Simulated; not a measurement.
Theory: DFT PBE, scalar-relativistic, plane waves, PAW. Settings: cutoff 420 eV, Γ-centred meshes spaced at most about 0.3 Å⁻¹, and about 0.25 Å⁻¹ or finer for metals (2π included), Gaussian smearing. No spin polarisation.

Each guess is relaxed in cell and atoms at zero pressure, on a coarse mesh first where it starts far from rest and then on a converged one. The steps can't lower the symmetry of the start, but it can rise. Energies are static (0 K, no zero-point motion).

Two unrelaxed guesses for ScNb2O3:

A.

```
Sc Nb O
1.0
     3.29610    0.00000    0.00000
     0.00000    3.29610    0.00000
     0.00000    0.00000    7.26161
Sc Nb O
1 2 3
Cartesian
  0.0000 0.0000 0.0000
  0.0000 1.6481 5.3119
  1.6481 0.0000 1.9497
  0.0000 1.6481 2.7848
  1.6481 0.0000 4.4768
  1.6481 1.6481 0.0000
```

B.

```
Sc Nb O
1.0
     3.79043    0.00000    0.00000
    -1.89522    3.28261    0.00000
     0.00000    0.00000    6.56301
Sc Nb O
1 2 3
Direct
  0.00000 0.00000 0.50000
  0.33333 0.66667 0.50000
  0.66667 0.33333 0.50000
  0.33333 0.66667 0.00000
  0.66667 0.33333 0.00000
  0.00000 0.00000 0.00000
```

Task: Which guess leads to the lower structure, and by how much?

Result: A ends lower, by 0.36 eV/atom. A: P-4m2 at 13.1 Å³/atom → P-4m2 at 13.4 Å³/atom; B: P6/mmm at 13.6 Å³/atom → P6/mmm at 17.0 Å³/atom. Counting O atoms around Nb and Sc (those within 1.25 times the shortest such distance or 1.15 times the sum of covalent radii), the end of A has Sc 4, Nb 5 and the end of B has Sc 2, Nb 2. End of A. Conventional cell: a = 2.979 Å, c = 9.083 Å. Sc is surrounded by 4 O at 2.11 Å, 4 Sc at 2.98 Å and 4 Nb at 3.47 Å; Nb has 5 O at 2.18–2.23 Å, 4 Nb at 2.98 Å, 2 O at 3.47 Å and 2 Sc at 3.47 Å; O on a site of symmetry 2mm is surrounded by 5 Nb at 2.18–2.23 Å; 1 more site not described. End of B. Conventional cell: a = 5.537 Å, c = 3.847 Å. Sc is surrounded by 2 O at 1.92 Å and 6 Nb at 3.20 Å; Nb is surrounded by 2 O at 1.92 Å, 3 Sc at 3.20 Å and 3 Nb at 3.20 Å; O on a site of symmetry -6m2 is surrounded by 2 Nb at 1.92 Å; 1 more site not described.

Ends held by symmetry can be saddle points. Neither end is the lowest form computed: that has space group P6_3/mcm (No. 193) and lies 0.36 eV/atom below the better end. In P-4m2, P6/mmm an odd number of electrons in the primitive cell allows no gap without spin; a larger cell or a magnetic state could open one. A magnetic state wasn't ruled out in cells without spin, among them P-4m2, P6/mmm. Some structure types and database cells were kept out of the candidates from the start, so a known form may be missing.
